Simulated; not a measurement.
# CsSrBr₃: input and output

input.yaml

```yaml
crystal:
  lattice:
    - [5.565475, 0.0, 0.0]
    - [0.0, 5.565475, 0.0]
    - [0.0, 0.0, 5.565475]
  atoms:
    - { symbol: Sr, position: [0.5, 0.5, 0.5] }
    - { symbol: Cs, position: [0.0, 0.0, 0.0] }
    - { symbol: Br, position: [0.0, 0.5, 0.5] }
    - { symbol: Br, position: [0.5, 0.0, 0.5] }
    - { symbol: Br, position: [0.5, 0.5, 0.0] }
  symmetry: { tolerance: 0.0003 }
kpoints:
  mp_grid: { grid: [5, 5, 5], shift: [0, 0, 0] }
  band_path:
    path:
      - [0.0, 0.0, 0.0]
      - [0.0, 0.5, 0.0]
      - [0.5, 0.5, 0.0]
      - [0.0, 0.0, 0.0]
      - [0.5, 0.5, 0.5]
      - [0.0, 0.5, 0.0]
      - [0.5, 0.5, 0.5]
      - [0.5, 0.5, 0.0]
    npoints: 8
magnetization:
  spin_polarized: false
scf:
  occupations: { method: gaussian, width: 0.0184 }
  lower_state_search: "off"
  max_iter: 200
hamiltonian:
  pseudopotentials: { kind: paw }
  xc: pbesol
basis:
  ecutwfc: 420
  fft_grid_basis: typed
output:
  forces: true
  stress: true
  eigenvalues: true
  bader: true
  populations: true
  elf: true
  write_potential: true
  volumetric_format: npy
  dos:
    e_range: [-12, 8]
    de: 0.05
    projected: { site_lists: { Br: [Br], Cs: [Cs], Sr: [Sr] } }
checkpoint:
  read: saved_state
```

The saved state is an earlier solution for the same cell, perhaps on another mesh. 

Parts of the output:

```
Pseudopotentials: kind: paw
Pseudopotential: Sr, paw, valence charge 10, recommended cutoff 420 eV (normal), Sr.paw
Pseudopotential: Cs, paw, valence charge 9, recommended cutoff 420 eV (normal), Cs.paw
Pseudopotential: Br, paw, valence charge 7, recommended cutoff 420 eV (normal), Br.paw
Functional definition: PBEsol
  exchange = pbesol_x
  correlation = pbesol_c
Crystal: 5 atoms, lattice volume = 172.388 Å³
Basis set: ecut = 420 eV, 3407 PW (Γ), exchange–correlation on 80×80×80 points (8 copies of the dense FFT grid, shifted against one another)
Bands: 25, of which v1, the nominal top of the filled ones, is band 20 counted from 1 (19 counted from 0)
Symmetry: 48 space group operations
Space group: Pm-3m (ITA 221), of the structure as read, at distance tolerance 1.7e-3 Å
k-points: 10 of 125
Initial density: read from a saved state, or passed on in memory by an earlier SCF of this step, an earlier step, the calling program or the single point that the run made first
Functional: x = pbesol(κ = 0.804, μ = 0.1235), c = pbesol(β = 0.046)
Free energy (F): -17296.9595 eV
Harris-Foulkes:  -17296.9595 eV  (|F-HF|=1.58e-7)
Internal energy: -17296.9595 eV  (E = F + TS)
E sigma→0 (E₀):  -17296.9595 eV
Fermi energy:    5.4278 eV
--- Per-component energies (eV) ---
  E_band       = -197.7326
  E_kinetic    = 798.7276
  E_local      = -1708.0348  (includes V_loc(G=0)·N_el)
  E_nonlocal   = 448.1273
  E_hartree    = 484.2552
  E_xc         = -1134.8611
  E_vxc        = -606.7305  (∫ρ·V_xc dr)
  E_paw        = -14236.5377  (= ΣΔE_a)
  E_vpaw       = -98.3363  (= ΣTr[D̂ρ^β])
  E_aug_tail   =  0.0000  (compensation charges beyond the density's cutoff)
  E_ewald      = -1949.1912
  E_core_change = 0.5553  (= ΣΔE_core)
  E_smearing   =  0.0000  (= −TS)
--- Stress (GPa, compression-positive) ---
        4.9625       0.0000       0.0000
        0.0000       4.9625       0.0000
        0.0000       0.0000       4.9625
  P = ⅓ Tr σ = 4.9625 GPa (49.625 kbar)
--- Löwdin populations: 5 sites ---
  site symbol       q [e]
     0     Sr      8.4177
     1     Cs      8.2835
     2     Br      7.6571
     3     Br      7.6571
     4     Br      7.6571
  spilling = 0.0082 (of n_electrons = 40.0000)
```

Origin: a known structure type with other elements, at an estimated volume, so it need not be a known compound.

Run time: the run behind this (5 atoms in its input) needed 34 s of wall time on one thread (processor not recorded). The program was a development build.
